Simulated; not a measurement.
**Relaxing nickel (dhcp)**

Theory: DFT, LDA (PW92), plane waves (420 eV) with PAW, scalar-relativistic. The PAW files were generated under PBE, with cores re-solved for the functional.

k-point mesh 14×14×4, Fermi-Dirac smearing 0.1 eV, no spin polarisation. Cell and atoms relax.

Starting structure:

```yaml
crystal:
  lattice:
    - [2.491755966, 0.0, 0.0]
    - [-1.245877983, 2.1579239666, 0.0]
    - [0.0, 0.0, 8.138074985]
  atoms:
    - { symbol: Ni, position: [0.0, 0.0, 0.0] }
    - { symbol: Ni, position: [0.0, 0.0, 0.5] }
    - { symbol: Ni, position: [0.3333333333, 0.6666666667, 0.25] }
    - { symbol: Ni, position: [0.6666666667, 0.3333333333, 0.75] }
hamiltonian:
  xc: lda
  pseudopotentials:
    kind: paw
    paw:
      Ni: "pseudopotentials/Ni.paw"
basis:
  ecutwfc: 420
  fft_grid_basis: typed
kpoints:
  mp_grid: { grid: [14, 14, 4], shift: [0, 0, 0] }
magnetization:
  spin_polarized: false
scf:
  occupations: { method: fermi_dirac, width: 0.1 }
relax:
  max_steps: 60
  f_tol: 0.01
  cell: {}
```

What cell does the relaxation end in?

P6_3/mmc with a = 2.418 Å, c = 7.921 Å (c/a = 3.276); 10.03 Å³ per atom against 10.94 at the start (-8.4 %).

How much energy does the relaxation gain?

56.2 meV per atom.

Path of the relaxation (the plane waves are chosen anew near the end, which can shift the energy a little):

```csv
step,E − E(final) (meV/atom),V (Å³/atom),P (GPa),max force (eV/Å)
0,56.17,10.940,-18.03,0.000
1,12.25,10.437,-9.32,0.000
2,-0.10,9.948,2.00,0.000
3,-0.51,10.031,-0.15,0.000
4,-0.52,10.025,0.00,0.000
5,0.00,10.025,-0.02,0.000
```

Spin polarisation is off here; a magnetic state may lie lower.

Cost: the run behind this (4 atoms in its input) needed 14 s of wall time on 2 threads of Arm Neoverse V2. The host was shared with other jobs. The program was a development build.
